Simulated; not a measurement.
Cu Kα1 powder pattern (kinematic, no thermal factors).
```json
{"2θ (°)": "10.56", "relative intensity": "14"}
{"2θ (°)": "21.20", "relative intensity": "4"}
{"2θ (°)": "30.29", "relative intensity": "5"}
{"2θ (°)": "32.04", "relative intensity": "31"}
{"2θ (°)": "32.16", "relative intensity": "96"}
{"2θ (°)": "37.27", "relative intensity": "100"}
{"2θ (°)": "44.67", "relative intensity": "4"}
{"2θ (°)": "53.65", "relative intensity": "34"}
{"2θ (°)": "53.82", "relative intensity": "32"}
{"2θ (°)": "55.01", "relative intensity": "2"}
{"2θ (°)": "58.49", "relative intensity": "2"}
{"2θ (°)": "63.87", "relative intensity": "14"}
{"2θ (°)": "64.02", "relative intensity": "26"}
{"2θ (°)": "64.09", "relative intensity": "14"}
{"2θ (°)": "67.00", "relative intensity": "5"}
{"2θ (°)": "67.29", "relative intensity": "17"}
{"2θ (°)": "72.45", "relative intensity": "1"}
{"2θ (°)": "75.28", "relative intensity": "1"}
{"2θ (°)": "79.45", "relative intensity": "10"}
{"2θ (°)": "80.37", "relative intensity": "1"}
{"2θ (°)": "88.04", "relative intensity": "7"}
{"2θ (°)": "88.24", "relative intensity": "6"}
{"2θ (°)": "88.44", "relative intensity": "12"}
```

The pattern is computed from a structure relaxed with DFT PBE, scalar-relativistic, plane waves, PAW. No spin polarisation. Its elements are Cd, Hg, O.

Task: Give the structure.

Result: Cd$_{2}$HgO$_{3}$.
Space group P-3m1 (No. 164). a = 3.404 Å, b = 3.404 Å, c = 8.374 Å, α = 90.00°, β = 90.00°, γ = 120.00°
```tsv
atom	site	symmetry	x	y	z
Cd	2d	3m.	0.6667	0.3333	0.8370
Hg	1b	-3m.	0.0000	0.0000	0.5000
O	2d	3m.	0.3333	0.6667	0.6782
O	1a	-3m.	0.0000	0.0000	0.0000
```

A pattern alone doesn't exclude other cells with like lines; this is the one computed.

Another cell of Cd2HgO3 relaxed alike, in C2/m, lies 89 meV/atom lower, so this cell isn't the stable form at this level.

The cell was found from a structure generator's guess, not taken from experiment.

Wall time of the runs with 6 atoms in the input, where recorded: PBE single point, 3.2 min; PBE cell relaxation (2 runs), 91 s to 7.1 min each. They ran on one thread of Intel Xeon at 2.5 GHz (Skylake/Cascade Lake). Launch command: `dft run input.yaml --threads 1 --pin off --max-ram 2560MiB --backend cpu --events-out ev --progress --plain --runs-dir out`. This isn't a like-for-like benchmark. The hosts were shared with other jobs. The program was a development build.
